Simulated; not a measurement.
A relaxed cell of Nb3GeP3S is given with its symmetry left out. The cell was found from a structure generator's guess, not taken from experiment.

Theory: DFT PBE, scalar-relativistic, plane waves, PAW. Cutoff 420 eV, Γ-centred mesh, Gaussian smearing, no spin polarisation.

```
Nb Ge P S
1.0
     3.59585    0.00000    0.00000
     0.00000    3.59585    0.00000
     0.00000    0.00000   10.52647
Nb Ge P S
3 1 3 1
Direct
  0.50000 0.50000 0.27889
  0.00000 0.00000 0.50000
  0.50000 0.50000 0.72111
  0.00000 0.00000 0.00000
  0.00000 0.00000 0.24044
  0.50000 0.50000 0.50000
  0.00000 0.00000 0.75956
  0.50000 0.50000 0.00000
```

The zero of energy is the elements' standard structures at the same level; no fitted shifts are applied. The references include black phosphorus.

(1) What space group does it have?

(2) What is its formation energy per atom?

(3) Is it a metal?

(4) From what recipe could a structure generator have reached it?

## Answers

(1) P4/mmm (No. 123). Conventional cell: a = 3.596 Å, c = 10.526 Å. Nb on a site of symmetry 4mm is surrounded by 1 P at 2.33 Å, 4 P at 2.57 Å and 1 S at 2.94 Å; around Ge lie 2 P at 2.53 Å and 4 S at 2.54 Å; around P on a site of symmetry 4mm lie 1 Ge at 2.53 Å, 4 Nb at 2.57 Å and 1 Nb at 2.73 Å; S has 4 Ge at 2.54 Å and 2 Nb at 2.94 Å; 2 more sites not described.

(2) −0.52 eV/atom.

(3) Yes, bands cross the Fermi level on the 8×8×4 mesh.

(4) One such recipe: species swapped into a database cell of Li3CuOF3 (P4/mmm, No. 123). Other recipes can lead to the same cell.

The last run used an 8×8×4 mesh (in the run's order of axes) for its 8-atom cell and Gaussian smearing of 0.10 eV. The reference forms of P and S are held partly by dispersion forces, which this level lacks. A later test with randomly moved atoms led to a structure 24 meV/atom lower, so this end is a saddle point or a shallow minimum. Another cell of the same search, in P4mm, lies 24 meV/atom lower, so this cell isn't the stable form at this level.

Wall times with 8 atoms in the input, where recorded: PBE single point, 17 s; PBE cell relaxation (4 runs), 16 s to 3.3 min each. They ran on one thread of Intel Xeon Platinum 8488C (Sapphire Rapids). Launch command: `dft run input.yaml --threads 1 --pin off --max-ram 2560MiB --backend cpu --events-out ev --progress --plain --runs-dir out`. Each time covers all that its run computed. The hosts were shared, and the program was a development build.
